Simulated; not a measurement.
All numbers below come from DFT PBE, scalar-relativistic, plane waves, PAW. All cells share a 420 eV cutoff and Γ-centred k meshes spaced at most about 0.3 Å⁻¹ (about 0.25 or finer for metals, 2π included). No spin polarisation.

These are static total energies at zero pressure.

Two relaxed structures of Tl₃B₂As₃:

1.

Space group R-3m:H (No. 166). a = 6.758 Å, b = 6.758 Å, c = 15.216 Å, α = 90.00°, β = 90.00°, γ = 120.00°
```tsv
atom	site	symmetry	x	y	z
Tl	3b	-3m	0.3333	0.6667	0.1667
Tl	6c	3m	0.3333	0.6667	0.5557
B	6c	3m	0.3333	0.6667	0.9625
As	9e	.2/m	0.5000	0.5000	0.0000
```

2.

Space group P31m (No. 157). a = 6.227 Å, b = 6.227 Å, c = 5.930 Å, α = 90.00°, β = 90.00°, γ = 120.00°
```
atom  site  symmetry       x       y       z
  Tl    2b       3..  0.6667  0.3333  0.2534
  Tl    1a       3.m  0.0000  0.0000  0.0520
   B    2b       3..  0.6667  0.3333  0.7470
  As    3c       ..m  0.3479  0.0000  0.7245
```

**Question.** Which is lower in energy, and by how much?

**Answer.** Cell 2 is lower, by 0.32 eV/atom. Cell 1 has space group R-3m (No. 166), 25.1 Å³/atom and no gap on its mesh; cell 2 has space group P31m (No. 157), 24.9 Å³/atom and no gap. The shortest distance is 2.03 Å (B–As) in cell 1 and 2.04 Å (B–As) in cell 2. Even the lower one lies +0.26 eV/atom against the reference forms of the elements (uncorrected), so neither is stable at this level. In cell 1, Tl on a site of symmetry -3m has 2 B at 3.11 Å and 6 As at 3.20 Å; B is surrounded by 3 As at 2.03 Å, 1 Tl at 2.81 Å and 1 Tl at 3.11 Å; around As lie 2 B at 2.03 Å and 2 Tl at 3.20 Å; 1 more site not described. In cell 2, Tl on a site of symmetry 3 has 2 B at 2.93–3.00 Å, 3 As at 3.45 Å, 6 Tl at 3.60–3.79 Å and 3 As at 3.74 Å; B is surrounded by 3 As at 2.04 Å and 2 Tl at 2.93–3.00 Å; around As lie 2 B at 2.04 Å, 1 Tl at 2.91 Å, 2 Tl at 3.45 Å, 4 As at 3.52 Å, 2 Tl at 3.74 Å and 2 As at 3.75 Å; 1 more site not described. Origin: cell 1, invented; cell 2, invented, then shaken at random and relaxed again.

Spin–orbit coupling, which can matter for Tl, is left out. Cells relaxed within their symmetry can be saddle points.
